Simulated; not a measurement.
The calculation used DFT PBE, scalar-relativistic, plane waves, PAW. Each cell gets a short relaxation within its symmetry: 420 eV, a coarse mesh through Γ, smearing of 0.15 eV, at most 16 steps to 0.08 eV/Å and 0.8 GPa. No spin polarisation. Energies are free energies per atom, good to some tens of meV/atom, end volumes are rough, and groups of ends are read at 0.1 Å.

Two trial cells of ZrPb2O4, not yet relaxed:

A.

```
CELL_PARAMETERS angstrom
-2.97667 3.05277 3.21418
2.97667 -3.05277 3.21418
2.97667 3.05277 -3.21418
ATOMIC_POSITIONS crystal
Zr 0.50000 0.00000 0.50000
Pb 0.00000 0.78539 0.78539
Pb 0.00000 0.21461 0.21461
O 0.03015 0.32615 0.70400
O 0.62215 0.32615 0.29600
O 0.37785 0.67385 0.70400
O 0.96985 0.67385 0.29600
```

B.

```
CELL_PARAMETERS angstrom
2.87500 -6.60000 0.00000
2.87500 6.60000 0.00000
0.00000 0.00000 5.80000
ATOMIC_POSITIONS crystal
Zr 0.50000 0.50000 0.50000
Zr 0.00000 0.00000 0.00000
Pb 0.64500 0.35500 0.99000
Pb 0.14500 0.85500 0.51000
Pb 0.85500 0.14500 0.49000
Pb 0.35500 0.64500 0.01000
O 0.23500 0.26500 0.75000
O 0.76500 0.73500 0.25000
O 0.26500 0.23500 0.25000
O 0.73500 0.76500 0.75000
O 0.66000 0.34000 0.55000
O 0.16000 0.84000 0.95000
O 0.84000 0.16000 0.05000
O 0.34000 0.66000 0.45000
```

Question: Which is lower as given, and which after relaxing?

Answer: As given, B is lower by 1.57 eV/atom. Relaxed, B is lower by 0.53 eV/atom, so the order holds. A goes from Immm at 16.7 Å³/atom to I4/mmm at 18.1 Å³/atom and gains 1.09 eV/atom. B goes from Cmce at 15.7 Å³/atom to Cmce at 16.1 Å³/atom and gains 0.05 eV/atom. The closest pair in A goes from O–O at 2.24 Å to Zr–O at 2.03 Å. The closest pair in B goes from Zr–O at 2.05 Å to Zr–O at 2.12 Å. At the end: counting O atoms around Pb and Zr (those within 1.25 times the shortest such distance or 1.15 times the sum of covalent radii, 1.27 where that leaves under three; a plus sign parts nearer from farther groups; the shortest distance is added where it exceeds 1.18 times the sum of covalent radii), A has Zr 4, Pb 8 from 2.7 Å and B has Zr 6, Pb 2+6.

Spin–orbit coupling, which can matter for Pb, is left out.

Timing: of two of the runs behind this (PBE cell relaxation; inputs of 7 to 14 atoms), the shorter took 24 s of wall time and the longer 33 s, on one thread of Intel Xeon Platinum 8488C (Sapphire Rapids). Launch command: `dft run input.yaml --threads 1 --pin off --max-ram 2560MiB --backend cpu --events-out ev --progress --plain --runs-dir out`. The hosts were shared, and the program was a development build.
